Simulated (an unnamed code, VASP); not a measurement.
# WSe2: VASP beside the unnamed code

One calculation is typed for both programs; each brings its own data sets. How far apart do they land? The structure shown is the end of the unnamed-code relaxation below.

Method: plane waves, with VASP 6.6.1 beside it; PBE with D3(BJ), in the unnamed code.

**1. The structure**

The cell holds 6 atoms: 2 W and 4 Se. Its edges and angles: a = 3.282 Å, b = 3.282 Å, c = 24.821 Å, α = 90.0°, β = 90.0°, γ = 120.0°. Vacuum lies along c.

**2. The unnamed code: relaxation, PBE with D3(BJ)**

The unnamed code runs on its PAW soft_1 files.

This run makes the geometry at which the two programs are then compared.

Input file input.yaml:

```yaml
crystal:
  lattice:
    - [3.282, 0.0, 0.0]
    - [-1.641, 2.84229538, 0.0]
    - [0.0, 0.0, 24.821088]
  atoms:
    - { symbol: W, position: [0.66666667, 0.33333333, 0.36946583] }
    - { symbol: W, position: [0.33333333, 0.66666667, 0.63053417] }
    - { symbol: Se, position: [0.33333333, 0.66666667, 0.30216242] }
    - { symbol: Se, position: [0.33333333, 0.66666667, 0.43676925] }
    - { symbol: Se, position: [0.66666667, 0.33333333, 0.56323075] }
    - { symbol: Se, position: [0.66666667, 0.33333333, 0.69783758] }
kpoints:
  mp_grid: { grid: [12, 12, 2] }
scf:
  occupations: { method: fermi_dirac, width: 0.02 }
hamiltonian:
  xc: pbe
  pseudopotentials: { kind: paw, paw: { folder: soft_1 } }
  dispersion: d3bj
basis:
  ecutwfc: 600
output:
  forces: true
  stress: true
  write_density: true
  write_potential: true
  elf: true
  volumetric_format: npy
relax:
  f_tol: 0.005
  max_steps: 70
  cell: { stress_tol: 0.02, p_target: 0, fix: [c, alpha, beta, gamma] }
```

Launch:

```bash
dft run input.yaml --threads 4 --pin off --max-ram 10240MiB --backend cpu --events-out ev --progress --plain --runs-dir out
```

Numbers of over 12 decimals in the logs are rounded to 6 here.

What it wrote:

```text
Warning: crystal.symmetry: narrowed to the stabiliser of the fixed cell quantities (relax.cell.fix) — unitary ops 12 → 4. The narrowing is safe, since a smaller group never makes results wrong: the run goes on under it, on as many k-points as the starting group would need, or more. Excluded: 8 operations that would move a fixed cell quantity at a test strain (relax.cell.fix fixes c, alpha, beta, gamma). The cell can leave their symmetry as it relaxes.
Engine: dft, aarch64-unknown-linux-gnu
Pseudopotentials: kind: paw
Pseudopotential: W, paw, valence charge 14, recommended cutoff 420 eV (normal), soft_1/W.paw
Pseudopotential: Se, paw, valence charge 16, recommended cutoff 420 eV (normal), soft_1/Se.paw
Functional definition: PBE
  parameter kappa = 0.804
  parameter beta = 0.066725
  exchange = pbe_x(kappa = kappa, mu = beta*pi^2/3)
  correlation = pbe_c(beta = beta)
Crystal: 6 atoms, lattice volume = 231.541 Å³
Basis set: ecut = 600 eV, 7815 PW (Γ), exchange–correlation on 54×54×400 points (8 copies of the dense FFT grid, shifted against one another)
Bands: 56, of which v1, the nominal top of the filled ones, is band 46 counted from 1 (45 counted from 0)
Symmetry: 4 space group operations
k-points: 86 of 288
Non-local potential: W, projectors of the file, l = 0: 3, l = 1: 2, l = 2: 2, l = 3: 1
Non-local potential: Se, projectors of the file, l = 0: 2, l = 1: 2, l = 2: 3, l = 3: 1
PAW form: soft (Blöchl's): semilocal exchange-correlation on the pseudo side does not see the compensation charge
PAW one-centre angular grid: W, 590 points (default); XC on 64 Gauss nodes
PAW one-centre angular grid: Se, 590 points (default); XC on 64 Gauss nodes
Initial density: superposition of atomic densities (neutral atoms: chi_scale 0, normalization atom)
Initial wavefunctions: pseudopotential atomic-orbital guess
Functional: x = pbe(κ = 0.804, μ = 0.219515), c = pbe(β = 0.066725)
iter 1 solved again at ethr=2.26e-3 eV; its pass at ethr=3.10e-3 eV (dr2=2.08e0 eV) is discarded
SCF iter   1: F=—  HF=-42654.450900 eV  |F-HF|=—  |Δ(HF+E_count)|=         —  Δρ=2.47e-2  dr2=2.10e0  ethr=2.26e-3  ⟨swp⟩=1.1  Hψ=25537  notcnv=0
preconditioner: auto → Resta (q_TF=auto, 2.339 Å⁻¹)  ε∞=3.6  [insulator: Δε(μ)=1.352 eV  Ē_g=9.130 eV  σ=0.020 eV  W_gap=1.00  n_scr=60 (ndim 8)  ℏωp=14.6 eV  f_vac=0.474  D(μ)=0.00/eV (n_scr^D=0)  ε∞_Penn≈3.6  vacuum switching on, ρ_ref=6.0e-3 e/Å³]
SCF iter   2: F=—  HF=-42654.002024 eV  |F-HF|=—  |Δ(HF+E_count)|=   4.49e-1  Δρ=1.34e-2  dr2=4.67e-1  ethr=2.26e-3  ⟨swp⟩=2.9  Hψ=8253  notcnv=0  defer=39
SCF iter   3: F=—  HF=-42653.890080 eV  |F-HF|=—  |Δ(HF+E_count)|=   1.12e-1  Δρ=2.65e-3  dr2=4.98e-2  ethr=5.08e-4  ⟨swp⟩=3.4  Hψ=8079  notcnv=0  defer=62
SCF iter   4: F=—  HF=-42653.886577 eV  |F-HF|=—  |Δ(HF+E_count)|=   3.50e-3  Δρ=1.72e-3  dr2=2.08e-2  ethr=5.42e-5  ⟨swp⟩=3.2  Hψ=7617  notcnv=0  defer=152
SCF iter   5: F=—  HF=-42653.885092 eV  |F-HF|=—  |Δ(HF+E_count)|=   1.48e-3  Δρ=5.65e-4  dr2=1.42e-3  ethr=2.26e-5  ⟨swp⟩=2.1  Hψ=6298  notcnv=0  defer=240
SCF iter   6: F=—  HF=-42653.885236 eV  |F-HF|=—  |Δ(HF+E_count)|=   1.44e-4  Δρ=2.68e-4  dr2=7.85e-4  ethr=1.54e-6  ⟨swp⟩=3.4  Hψ=10051  notcnv=0  defer=240
SCF iter   7: F=—  HF=-42653.885274 eV  |F-HF|=—  |Δ(HF+E_count)|=   3.76e-5  Δρ=1.20e-4  dr2=5.74e-5  ethr=8.54e-7  ⟨swp⟩=2.2  Hψ=6050  notcnv=0  defer=240
SCF iter   8: F=—  HF=-42653.885252 eV  |F-HF|=—  |Δ(HF+E_count)|=   2.17e-5  Δρ=4.51e-5  dr2=8.39e-6  ethr=6.24e-8  ⟨swp⟩=2.9  Hψ=8533  notcnv=0  defer=240
SCF iter   9: F=—  HF=-42653.885258 eV  |F-HF|=—  |Δ(HF+E_count)|=   5.53e-6  Δρ=7.85e-6  dr2=3.31e-7  ethr=9.12e-9  ⟨swp⟩=2.0  Hψ=7889  notcnv=0  defer=240
SCF iter  10: F=-42653.885258 eV  HF=-42653.885258 eV  |F-HF|=5.60e-10  |Δ(HF+E_count)|=   2.76e-7  Δρ=2.09e-6  dr2=1.84e-8  ethr=1.09e-10  ⟨swp⟩=11.0  Hψ=34966  notcnv=0
SCF 1 converged in 10 iterations: F = -42653.885258 eV  dr2 = 1.84e-8
  Residual-converged pass: ⟨swp⟩=1.0  Hψ=5161  notcnv=0  max |occ|·‖R‖ = 7.1e-9 eV (tolerance 1.0e-8 eV)  dr2=1.84e-8  dr2_onsite=1.22e-8  max |Δocc| = 1.1e-26
  greatest PAW one-centre occupation: 1.000 electrons in one spin orbital (limit 2), on the Se atom at site 4 (counted from 0), in its partial waves of l = 2
relax step   1: F+E_penalty+E_count = -42653.88525823 eV  Δ(F+E_penalty+E_count) = +0.000e0 eV  max|allowed force component| = 2.874e-1 eV/Å  Δτ_max = 0.0000 Å  P = +0.621 GPa  Ω = 231.541 Å³  fix = [c, alpha, beta, gamma]  reactions: c +1.008 GPa; alpha -0.000, beta +0.000, gamma -0.000 GPa/rad  (10 SCF iters, dr2 threshold 1.00e-7 eV, accepted)
Crystal: 6 atoms, lattice volume = 229.407 Å³
Basis set: ecut = 600 eV, 7791 PW (Γ), exchange–correlation on 54×54×400 points (8 copies of the dense FFT grid, shifted against one another)
Initial density: handed on by an earlier stage of this run
Initial wavefunctions: those handed on with the density
[...]
eigensolver tolerance schedule: the retry pair's looser diagonalisation over-reported the residual by 32813.79 of it (diagonalisation noise at 5.24 of the residual, at the tolerance the schedule requests for it); recorded, not acted on — ethr = c·dr2/N_el stays at c = 1.0e-1
SCF iter   2: F=—  HF=-42653.895046 eV  |F-HF|=—  |Δ(HF+E_count)|=   4.65e-5  Δρ=5.01e-7  dr2=1.13e-9  ethr=2.42e-12  ⟨swp⟩=4.4  Hψ=13788  notcnv=0
SCF iter   3: F=—  HF=-42653.895046 eV  |F-HF|=—  |Δ(HF+E_count)|=  1.46e-11  Δρ=3.35e-7  dr2=3.76e-10  ethr=1.23e-12  ⟨swp⟩=2.0  Hψ=5279  notcnv=0
SCF iter   4: F=—  HF=-42653.895046 eV  |F-HF|=—  |Δ(HF+E_count)|=  1.16e-10  Δρ=1.83e-7  dr2=2.85e-10  ethr=1.00e-12  ⟨swp⟩=2.0  Hψ=6090  notcnv=0
SCF iter   5: F=—  HF=-42653.895046 eV  |F-HF|=—  |Δ(HF+E_count)|=  6.55e-11  Δρ=1.15e-7  dr2=6.38e-11  ethr=1.00e-12  ⟨swp⟩=1.4  Hψ=4973  notcnv=0
SCF iter   6: F=—  HF=-42653.895046 eV  |F-HF|=—  |Δ(HF+E_count)|=  6.55e-11  Δρ=8.49e-8  dr2=3.42e-11  ethr=1.00e-12  ⟨swp⟩=1.0  Hψ=4816  notcnv=0
SCF iter   7: F=-42653.895046 eV  HF=-42653.895046 eV  |F-HF|=4.37e-11  |Δ(HF+E_count)|=  4.37e-11  Δρ=2.01e-8  dr2=1.15e-12  ethr=1.00e-12  ⟨swp⟩=6.7  Hψ=22546  notcnv=0
SCF 6 converged in 7 iterations: F = -42653.895046 eV  dr2 = 1.15e-12
relax step   6: F+E_penalty+E_count = -42653.89504607 eV  Δ(F+E_penalty+E_count) = -1.103e-7 eV  max|allowed force component| = 3.286e-4 eV/Å  Δτ_max = 0.0000 Å  P = -0.005 GPa  Ω = 231.553 Å³  fix = [c, alpha, beta, gamma]  reactions: c -0.018 GPa; alpha -0.000, beta +0.000, gamma +0.000 GPa/rad  stress off target by 5.33e-4 GPa on what of the cell is left free  SCF on the basis re-selected at this cell (its energy is not comparable with the rows above)  (7 SCF iters)
basis re-selected at this cell: Δ(F+E_penalty+E_count) = -1.103e-7 eV, ΔP = -0.000 GPa vs the last step (what re-selecting the basis moved, of the pressure what is left beyond the Pulay correction that the steps carried, after the strain that the cell walked since its last selection, with what the two solves' SCF thresholds leave and, on support functions, any second-order correction that the steps lacked; it is no m [...]
WARN: The output density's exchange-correlation potential varies sharply where the density is thin. Do not read a vacuum level from v_tot or v_xc, or from such a field of the output density. On a cell that repeats whose density bears no net charge and no dipole along the vacuum's axis use v_es (v_loc + v_h of the components); under efield.dipole_correction with no amplitude use v_es + v_field, which holds any externa [...]
SCF converged after 7 iterations
Free energy (F): -42653.895046 eV
Harris-Foulkes:  -42653.895046 eV  (|F-HF|=4.37e-11)
Internal energy: -42653.895046 eV  (E = F + TS)
E sigma→0 (E₀):  -42653.895046 eV
Fermi energy:    4.806421 eV
--- Per-component energies (eV) ---
  E_band       = -2475.224003
  E_kinetic    = 1289.314625
  E_local      = -99596.878470  (includes V_loc(G=0)·N_el)
  E_nonlocal   = -1467.327846
  E_hartree    = 49601.225760
  E_xc         = -877.599136
  E_vxc        = -826.818764  (∫ρ·V_xc dr)
  E_paw        = -25675.297452  (= ΣΔE_a)
  E_vpaw       = -1075.965293  (= ΣTr[D̂ρ^β])
  E_aug_tail   = 0.000058  (compensation charges beyond the density's cutoff)
  E_ewald      = 34075.091401
  E_disp       = -2.423986  (pairwise vdW)
  E_smearing   = -0.000000  (= −TS)
  E_closure    = 0.000000  (closes the sum)
  Σ components = -42653.895046   (vs F -42653.895046, Δ=0.00e0)
--- Forces (eV/Å), atoms counted from 1 ---
  atom   1  W      0.00000001    -0.00000000    -0.00007650
  atom   2  W     -0.00000001     0.00000000     0.00007650
  atom   3  Se    -0.00000000     0.00000000     0.00031302
  atom   4  Se     0.00000000    -0.00000000     0.00032864
  atom   5  Se    -0.00000000     0.00000000    -0.00032864
  atom   6  Se     0.00000000    -0.00000000    -0.00031302
  max |Σ_I F_I| component: 5.42e-20 eV/Å
--- Stress (GPa, compression-positive) ---
        0.000533      -0.000000      -0.000000
       -0.000000       0.000533       0.000000
       -0.000000       0.000000      -0.017503
  P = ⅓ Tr σ = -0.0055 GPa (-0.055 kbar)
--- Band table (eV; the first three rows and the last of 86) ---
  k-point 0: bands = [... 42 lower, 2.8931, 2.8931, 3.4440, 4.1805, 6.9942, 6.9942, 7.0453, 7.0453, ... 6 higher]
  k-point 1: bands = [... 42 lower, 2.8931, 2.8931, 3.4440, 4.1805, 6.9942, 6.9942, 7.0453, 7.0453, ... 6 higher]
  k-point 2: bands = [... 42 lower, 2.8339, 2.9857, 3.4479, 4.0537, 6.7422, 6.7834, 6.8035, 6.8668, ... 6 higher]
  k-point 85: bands = [... 42 lower, 2.9639, 3.0468, 3.0856, 3.2395, 6.5234, 6.5469, 6.7539, 6.9603, ... 6 higher]
--- Relaxed structure (5 steps of the walk, 4 accepted, 1 SCFs on fresh bases) ---
  F+E_penalty+E_count = -42653.89504607 eV   max|allowed force component| = 3.286e-4 eV/Å   (the final SCF, on the basis selected at the relaxed cell)
  cell:  # Å, volume = 231.5526 Å³
    - [3.282080, -1.3920106476525592e-19, 0]
    - [-1.641040, 2.842365, 0]
    - [0, 0, 24.821088]
  atoms:
    - { symbol: W, position: [0.666667, 0.333333, 0.370984] }
    - { symbol: W, position: [0.333333, 0.666667, 0.629016] }
    - { symbol: Se, position: [0.333333, 0.666667, 0.303098] }
    - { symbol: Se, position: [0.333333, 0.666667, 0.438843] }
    - { symbol: Se, position: [0.666667, 0.333333, 0.561157] }
    - { symbol: Se, position: [0.666667, 0.333333, 0.696902] }
```

Together with a second run for the bands and any earlier pass of the relaxation (not shown), it took 2.2 min on 4 threads of Arm Neoverse V2, shared host.

**3. VASP: single point, PBE with D3(BJ)**

The same cell, functional, mesh and smearing now go to VASP, with its own data sets.

Lines of VASP's logs that name or quote its potential files are left out.

Input file INCAR:

```
SYSTEM = WSe2
PREC = Accurate
ENCUT = 600
EDIFF = 1E-06
NELM = 120
ISMEAR = -1
SIGMA = 0.02
LREAL = .FALSE.
ALGO = Normal
GGA = PE
IVDW = 12
NBANDS = 24
LASPH = .TRUE.
LORBIT = 11
LWAVE = .FALSE.
LCHARG = .FALSE.
ISIF = 2
GGA_COMPAT = .FALSE.
EFERMI = MIDGAP
KPAR = 2
```

Input file POSCAR:

```
WSe2
1.0
    3.2820798339      0.0000000000      0.0000000000
   -1.6410399170      2.8423645134      0.0000000000
    0.0000000000      0.0000000000     24.8210880000
W Se
2 4
Direct
    0.6666666622      0.3333333378      0.3709841030
    0.3333333289      0.6666666711      0.6290158970
    0.3333333289      0.6666666711      0.3030975333
    0.3333333289      0.6666666711      0.4388434842
    0.6666666622      0.3333333378      0.5611565158
    0.6666666622      0.3333333378      0.6969024667
```

Input file KPOINTS:

```
Automatic mesh
0
Gamma
12 12 2
0 0 0
```

PAW data sets: W and Se (PBE family, release 64).

Launch:

```bash
mpirun -np 2 vasp_std
```

What it wrote:

```text
[banner, memory and clock lines left out]
running    2 mpi-ranks, on    1 nodes
 distrk:  each k-point on    1 cores,    2 groups
 distr:  one band on    1 cores,    1 groups

 POSCAR found type information on POSCAR W Se
 POSCAR found :  2 types and       6 ions
 LDA part: xc-table for (Slater+PW92), standard interpolation
 POSCAR, INCAR and KPOINTS ok, starting setup
 FFT: planning ... GRIDC
 FFT: planning ... GRID_SOFT
 FFT: planning ... GRID
 WAVECAR not read
 entering main loop
       N       E                     dE             d eps       ncg     rms          rms(c)
DAV:   1     0.260225742532E+03    0.26023E+03   -0.14886E+04  1824   0.134E+03
DAV:   2    -0.182448444552E+02   -0.27847E+03   -0.26881E+03  2792   0.248E+02
DAV:   3    -0.446092126525E+02   -0.26364E+02   -0.26174E+02  2368   0.813E+01
DAV:   4    -0.453025265781E+02   -0.69331E+00   -0.69066E+00  2584   0.148E+01
DAV:   5    -0.453196195150E+02   -0.17093E-01   -0.17082E-01  2424   0.218E+00    0.308E+01
DAV:   6    -0.437336451167E+02    0.15860E+01   -0.81962E+00  2720   0.138E+01    0.120E+01
DAV:   7    -0.434931049093E+02    0.24054E+00   -0.46089E+00  2496   0.109E+01    0.769E+00
DAV:   8    -0.432768702212E+02    0.21623E+00   -0.70351E-01  2536   0.506E+00    0.661E-01
DAV:   9    -0.432752588394E+02    0.16114E-02   -0.74612E-02  2544   0.141E+00    0.344E-01
DAV:  10    -0.432736368866E+02    0.16220E-02   -0.83514E-03  2520   0.523E-01    0.250E-01
DAV:  11    -0.432734359277E+02    0.20096E-03   -0.94815E-04  2360   0.179E-01    0.109E-01
DAV:  12    -0.432732343864E+02    0.20154E-03   -0.61966E-04  2328   0.126E-01    0.338E-02
DAV:  13    -0.432732459020E+02   -0.11516E-04   -0.94621E-05  2552   0.465E-02    0.159E-02
DAV:  14    -0.432733190621E+02   -0.73160E-04   -0.29370E-05  2224   0.245E-02    0.180E-02
DAV:  15    -0.432733726546E+02   -0.53593E-04   -0.13603E-05  2184   0.138E-02    0.908E-03
DAV:  16    -0.432734009800E+02   -0.28325E-04   -0.65918E-06  2176   0.971E-03    0.477E-03
DAV:  17    -0.432734073822E+02   -0.64022E-05   -0.56758E-06  2008   0.701E-03    0.421E-03
DAV:  18    -0.432734364210E+02   -0.29039E-04   -0.22005E-06  1752   0.501E-03    0.271E-03
DAV:  19    -0.432734601554E+02   -0.23734E-04   -0.11007E-06  1696   0.348E-03    0.182E-03
DAV:  20    -0.432734721075E+02   -0.11952E-04   -0.94826E-07  1768   0.260E-03    0.100E-03
DAV:  21    -0.432734763058E+02   -0.41984E-05   -0.27570E-07  1496   0.147E-03    0.110E-03
DAV:  22    -0.432734769714E+02   -0.66558E-06   -0.45355E-08  1344   0.593E-04
   1 F= -.45697069E+02 E0= -.45697069E+02  d E =-.723663E-15
```

(Continued in part 2 of 2.)

[Lines on the potential files, build, host, timing and source positions are cut from VASP's logs without a mark.]

[Logs are printed without paths, hosts, clocks, repeated set-up lines and the standing remarks that a program may print on its own settings, such as how far it seeks lower states.]

[Hosts, paths, dates, database ids (printed as entryN), source tags and the programs' standing remarks are cut or masked in the printed files.]

[VASP runs that did not converge can be left out without a line of their own.]
